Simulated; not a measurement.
**Run, BiSBr**

Input file of the program:

```yaml
crystal:
  lattice:
    - [4.176522, 0.0, 0.0]
    - [0.0, 4.176522, 0.0]
    - [0.0, 0.0, 8.614344]
  atoms:
    - { symbol: Bi, position: [0.0, 0.5, 0.154] }
    - { symbol: Bi, position: [0.5, 0.0, 0.846] }
    - { symbol: S, position: [0.0, 0.0, 0.0] }
    - { symbol: S, position: [0.5, 0.5, 0.0] }
    - { symbol: Br, position: [0.0, 0.5, 0.653] }
    - { symbol: Br, position: [0.5, 0.0, 0.347] }
  symmetry: { tolerance: 0.0003 }
kpoints:
  mp_grid: { grid: [6, 6, 3], shift: [0, 0, 0] }
  band_path:
    path:
      - [0.0, 0.0, 0.0]
      - [0.0, 0.5, 0.0]
      - [0.5, 0.5, 0.0]
      - [0.0, 0.0, 0.0]
      - [0.0, 0.0, 0.5]
      - [0.0, 0.5, 0.5]
      - [0.5, 0.5, 0.5]
      - [0.0, 0.0, 0.5]
      - [0.0, 0.5, 0.0]
      - [0.0, 0.5, 0.5]
      - [0.5, 0.5, 0.0]
    npoints: 6
magnetization:
  spin_polarized: false
scf:
  occupations: { method: methfessel_paxton, width: 0.2207 }
  lower_state_search: "off"
  max_iter: 200
hamiltonian:
  pseudopotentials: { kind: paw }
  xc: pbe
basis:
  ecutwfc: 420
  fft_grid_basis: typed
output:
  forces: true
  stress: true
  eigenvalues: true
  bader: true
  populations: true
  elf: true
  write_potential: true
  volumetric_format: npy
  dos:
    e_range: [-12, 8]
    de: 0.05
    projected: { site_lists: { Bi: [Bi], Br: [Br], S: [S] } }
checkpoint:
  read: saved_state
```

The saved state is an earlier solution for the same cell, perhaps on another mesh. 

Output (shortened):

```
Pseudopotentials: kind: paw
Pseudopotential: Bi, paw, valence charge 15, recommended cutoff 420 eV (normal), Bi.paw
Pseudopotential: S, paw, valence charge 6, recommended cutoff 420 eV (normal), S.paw
Pseudopotential: Br, paw, valence charge 7, recommended cutoff 420 eV (normal), Br.paw
Functional definition: PBE
  exchange = pbe_x(kappa = kappa, mu = beta*pi^2/3)
  correlation = pbe_c(beta = beta)
Crystal: 6 atoms, lattice volume = 150.263 Å³
Basis set: ecut = 420 eV, 2917 PW (Γ), exchange–correlation on 60×60×120 points (8 copies of the dense FFT grid, shifted against one another)
Bands: 34, of which v1, the nominal top of the filled ones, is band 28 counted from 1 (27 counted from 0)
Symmetry: 16 space group operations
Space group: P4/nmm (ITA 129), of the structure as read, at distance tolerance 1.6e-3 Å
k-points: 20 of 108
Initial density: read from a saved state, or passed on in memory by an earlier SCF of this step, an earlier step, the calling program or the single point that the run made first
Functional: x = pbe(κ = 0.804, μ = 0.2195), c = pbe(β = 0.0667)
SCF iter   1: F=—  Δρ=7.68e-4  dr2=4.01e-3
SCF iter   2: F=—  S|Δr|=    0.00e0  Δρ=2.44e-4  dr2=4.30e-5
SCF iter   3: F=—  S|Δr|=    0.00e0  Δρ=1.26e-4  dr2=1.51e-5
SCF iter   4: F=—  S|Δr|=    0.00e0  Δρ=1.55e-5  dr2=3.45e-7
SCF iter   5: F=-32163.3883 eV  S|Δr|=    0.00e0  Δρ=3.17e-6  dr2=1.64e-8
Free energy (F): -32163.3883 eV
Harris-Foulkes:  -32163.3883 eV  (|F-HF|=1.41e-8)
Internal energy: -32163.3871 eV  (E = F + TS)
E sigma→0 (E₀):  -32163.3880 eV
Entropy (-TS):   -0.0012 eV (-0.207 meV/atom)
Fermi energy:    7.5891 eV
Step filling:    the computed levels leave a gap of 0.2041 eV = 0.9 smearing widths at the electron count; against every level under it full and every level over it empty, smearing changes F+E_penalty+E_count by +0.343 meV and its σ→0 estimate by +0.654 meV
--- Forces (eV/Å), atoms counted from 1 ---
  atom   1  Bi     0.0000     0.0000     5.7030
  atom   2  Bi     0.0000     0.0000    -5.7030
  atom   3  S      0.0000     0.0000     0.0000
  atom   4  S      0.0000     0.0000     0.0000
  atom   5  Br     0.0000     0.0000     0.4303
  atom   6  Br     0.0000     0.0000    -0.4303
--- Stress (GPa, compression-positive) ---
       23.2620       0.0000       0.0000
        0.0000      23.2620       0.0000
        0.0000       0.0000      13.9757
  P = ⅓ Tr σ = 20.1666 GPa (201.666 kbar)
--- Bader charges: 6 sites ---
  site symbol  charge [e]  shift [e]
     0     Bi      1.4259     0.0036
     1     Bi      1.4259     0.0036
     2      S     -0.8553     0.0036
     3      S     -0.8553     0.0036
     4     Br     -0.5707     0.0000
     5     Br     -0.5707     0.0000
```

Origin: a known structure type with other elements, at an estimated volume, so it need not be a known compound. Caveats: atoms or cell far from equilibrium; wide smearing.

Cost: the run behind this (6 atoms in its input) needed 45 s on one thread (processor not recorded). The program was a development build.
